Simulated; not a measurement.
Input deck for the program, then the block of the output on the nuclei.

The cell is a structure deposited in the COD, its atoms then relaxed with PBE in this cell.

```yaml
crystal:
  lattice:
    - [4.735, 0.0, 0.0]
    - [0.0, 6.025, 0.0]
    - [0.0, 0.0, 5.21]
  atoms:
    - { symbol: Mo, position: [0.2454697691, 0.1220606813, 0.0795528607] }
    - { symbol: Mo, position: [0.2545302309, 0.3779393187, 0.5795528607] }
    - { symbol: Mo, position: [0.7454697691, 0.3779393187, 0.9204471393] }
    - { symbol: Mo, position: [0.7545302309, 0.1220606813, 0.4204471393] }
    - { symbol: Mo, position: [0.7545302309, 0.8779393187, 0.9204471393] }
    - { symbol: Mo, position: [0.7454697691, 0.6220606813, 0.4204471393] }
    - { symbol: Mo, position: [0.2545302309, 0.6220606813, 0.0795528607] }
    - { symbol: Mo, position: [0.2454697691, 0.8779393187, 0.5795528607] }
    - { symbol: C, position: [0.0, 0.3770370523, 0.25] }
    - { symbol: C, position: [0.5, 0.1229629477, 0.75] }
    - { symbol: C, position: [0.0, 0.6229629477, 0.75] }
    - { symbol: C, position: [0.5, 0.8770370523, 0.25] }
kpoints:
  mp_grid: { grid: [9, 7, 9] }
scf:
  occupations: { method: fermi_dirac, width: 0.05 }
hamiltonian:
  xc: r2scan
  pseudopotentials: { kind: paw }
output:
  forces: true
  stress: true
  populations: true
  efg: { quadrupole_moments_barn: { Mo: -0.022 }, contact_densities: true }
```

```sh
dft run input.yaml --threads 4 --pin off --max-ram 8192MiB --backend cpu --events-out ev --progress --plain --runs-dir out
```

Of the output, the block on the nuclei alone is shown; the set-up, the SCF iterations, energies, forces and stress are cut. One atom of each set with nearly equal values is shown.

```
--- PAW observables at the nuclei: V_zz in 10²¹ V/m², potentials from the cell's mean, atoms counted from 1 ---
  atom   1  Mo V_zz =    -6.226337   η = 0.5457   by run symmetry: allowed   C_q = +3.3121 MHz
            electrostatic potential = -6360.481009 V   contact ρ = 594837.685600 e/Å³
  atom   9  C  V_zz =    -0.208531   η = 0.8149   by run symmetry: allowed
            electrostatic potential = -427.355024 V   contact ρ = 867.181460 e/Å³
```

Hardware: 4 threads of Intel Xeon 6975P-C (Granite Rapids) (x86_64; 16 cores open to the job, memory cap 8.0 GiB, no GPU), a shared host with a load of 0.1 a core. Wall time 19 s, CPU time 70 s, peak memory 1.5 GiB.

The run finds no gap above 0.1 eV (a metal, or nearly one), so the gradients can move by 10 % or more with the k-mesh. Without spin–orbit coupling (the program notes it for Mo) the gradients can shift by some per cent, and by up to a factor of two, as the program warns.
